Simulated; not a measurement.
Put NbWSe in P4/mmm (No. 123): Nb on 1c; W on 1d; Se on 1a.

These are results of DFT PBE, scalar-relativistic, plane waves, PAW, not measurements. Cutoff 420 eV, Γ-centred mesh, Gaussian smearing, no spin polarisation.

The zero of energy is the elements' standard structures at the same level; no fitted shifts are applied.

Task: Which cell and coordinates does it relax to?

Result:

Space group P4/mmm (No. 123). a = 3.575 Å, b = 3.575 Å, c = 5.081 Å, α = 90.00°, β = 90.00°, γ = 90.00°
```json
{"atom": "Nb", "site": "1c", "symmetry": "4/mmm", "x": "0.5000", "y": "0.5000", "z": "0.0000"}
{"atom": "W", "site": "1d", "symmetry": "4/mmm", "x": "0.5000", "y": "0.5000", "z": "0.5000"}
{"atom": "Se", "site": "1a", "symmetry": "4/mmm", "x": "0.0000", "y": "0.0000", "z": "0.0000"}
```

Nb has 4 Se at 2.53 Å, 2 W at 2.54 Å and 4 Nb at 3.58 Å; around W lie 2 Nb at 2.54 Å; Se has 4 Nb at 2.53 Å. Another local minimum with the same sites may exist.

Task: And its energy and gap?

Result: The energy over the elements is +1.45 eV/atom and the gap on the 14×14×10 mesh of the 3-atom cell is 0 eV (a metal). It can't be a ground state, since the elements alone are lower.

The last run used Gaussian smearing of 0.10 eV. These runs have no spin–orbit coupling, which can matter for W. An odd number of electrons in the primitive cell allows no gap without spin; a larger cell or a magnetic state could open one. The cell is a metal run without spin; a magnetic state may lie lower. The reference form of Se is held partly by dispersion forces, which this level lacks. A structure relaxed within its symmetry needn't be a true minimum. Another cell of NbWSe relaxed alike, in P-6m2, lies 1.09 eV/atom lower, so this cell isn't the stable form at this level.

Wall times with 3 atoms in the input, where recorded: PBE single point (2 runs), 1.2 to 2.4 s each; PBE cell relaxation (3 runs), 17 to 69 s each. They ran on one thread of Intel Xeon 6975P-C (Granite Rapids). Launch command: `dft run input.yaml --threads 1 --pin off --max-ram 2560MiB --backend cpu --events-out ev --progress --plain --runs-dir out`. Each time covers all that its run computed. The hosts were shared, and the program was a development build.
